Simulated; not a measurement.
# Hf2S: the cost of one run

Computed with an electronic-structure code (DFT PBE, scalar-relativistic, plane waves, PAW, unless a step's input says otherwise).

## Step 1: The system as given

It takes space group P6/mmm (No. 191, hexagonal). The conventional cell has a = 3.202 Å, b = 3.202 Å, c = 7.790 Å, α = 90.00°, β = 90.00°, γ = 120.00°. Hf (site symmetry 6mm) is surrounded by 1 S at 2.35 Å. Around S (site symmetry 6/mmm) lie 2 Hf at 2.35 Å.

Coordinates:

```cif
data_structure
_symmetry_space_group_name_H-M 'P 1'
_symmetry_Int_Tables_number 1
_cell_length_a 3.2024
_cell_length_b 3.2024
_cell_length_c 7.7903
_cell_angle_alpha 90.000
_cell_angle_beta 90.000
_cell_angle_gamma 120.000
_cell_volume 69.19
loop_
_atom_site_label
_atom_site_type_symbol
_atom_site_fract_x
_atom_site_fract_y
_atom_site_fract_z
_atom_site_occupancy
Hf1 Hf 0.00000 0.00000 0.80105 1
Hf2 Hf 0.00000 0.00000 0.19895 1
S1 S 0.00000 0.00000 0.50000 1
```

It is the end of an earlier relaxation with the same method, from a generated guess; it needn't be the stable form of this composition. At a tolerance of 0.05 Å it has space group P6/mmm (No. 191); it has 23.06 Å³/atom, an uncorrected energy of +0.12 eV/atom over the elements.

## Step 2: Bands, states and charges

Contents of input.yaml:

```yaml
crystal:
  lattice:
    - [3.202420651, 0.0, 0.0]
    - [-1.6012103255, 2.7733776374, 0.0]
    - [0.0, 0.0, 7.7902766107]
  atoms:
    - { symbol: Hf, position: [0.0, 0.0, 0.801046575] }
    - { symbol: Hf, position: [0.0, 0.0, 0.198953425] }
    - { symbol: S, position: [0.0, 0.0, 0.5] }
basis:
  ecutwfc: 420
kpoints:
  mp_grid: { grid: [18, 18, 6] }
  band_path:
    path:
      - [[0.0, 0.0, 0.0], [0.5, 0.0, 0.0], [0.33333333, 0.33333333, 0.0], [0.0, 0.0, 0.0], [0.0, 0.0, 0.5], [0.5, 0.0, 0.5], [0.33333333, 0.33333333, 0.5], [0.0, 0.0, 0.5]]
      - [[0.5, 0.0, 0.5], [0.5, 0.0, 0.0]]
      - [[0.33333333, 0.33333333, 0.5], [0.33333333, 0.33333333, 0.0]]
    npoints: 14
hamiltonian:
  xc: pbe
scf:
  occupations: { method: gaussian, width: 0.1 }
  n_extra_bands: 7
output:
  forces: true
  stress: true
  eigenvalues: true
  populations: true
  dos: { projected: true, de: 0.02, nscf_kmesh: { grid: [22, 22, 8] } }
  bader: true
  write_density: true
  write_potential: true
  elf: true
  volumetric_format: npy
```

On the command line:

```console
$ dft run input.yaml --threads 1 --pin off --max-ram 2560MiB --backend cpu --events-out ev --progress --plain --runs-dir out
```

What time and memory should one allow on 1 thread of Intel Xeon Platinum 8259CL at 2.50GHz (Skylake/Cascade Lake), shared host?

About 65 s, with a peak of 0.72 GiB.
